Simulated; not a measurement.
## What a change of settings does to a run on C

The cell was built from the diamond type and relaxed in the same program; it needn't be a known or the stable phase. The listed cell was then made from it by scaling, straining or moving an atom.

First run: DFT, PBE, all-electron PAW with datasets made for the crystal, scalar-relativistic.

Command: `dft run input.yaml --threads 1 --pin off --max-ram 2048MiB --backend cpu --events-out ev --progress --plain --runs-dir out` The run took about 12 s on 1 thread of a shared machine.

```yaml
crystal:
  lattice:
    - [0.0, 1.7496388882, 1.7496388882]
    - [1.7496388882, 0.0, 1.7496388882]
    - [1.7496388882, 1.7496388882, 0.0]
  atoms:
    - { symbol: C, position: [0.0, 0.0, 0.0] }
    - { symbol: C, position: [0.25, 0.25, 0.25] }
kpoints:
  mp_grid: { grid: [13, 13, 13] }
scf:
  occupations: { method: fermi_dirac, width: 0.05 }
hamiltonian:
  xc: pbe
  pseudopotentials: { kind: all_electron, datasets: crystal }
output:
  forces: true
  stress: true
  eigenvalues: true
  efg: { contact_densities: true }
```

Result: converged; pressure 29.8 GPa; gap on the k mesh 4.28 eV (the mesh can miss the band edges); 6 SCF iterations.

The input is then changed:

```diff
@@ -11,4 +11,5 @@
 scf:
   occupations: { method: fermi_dirac, width: 0.05 }
+  algorithm: density_mixing
 hamiltonian:
   xc: pbe
@@ -19,3 +20,6 @@
   eigenvalues: true
   efg: { contact_densities: true }
+basis:
+  xc_grid: 4
+accuracy: low
```

Problem. Predict the outcome of the changed run.

Solution. It was refused before any iteration. The program says:
```
Error: hamiltonian.pseudopotentials.datasets: crystal, beside a feature not held to (accuracy, as the run sets its own cutoffs) — the datasets of this kind: all_electron run are made for its crystal, and no such run has been held to what stands beside, or a reason given rules it out; change each as told or leave it out, or set another kind (and leave the keys of all_electron out)
```
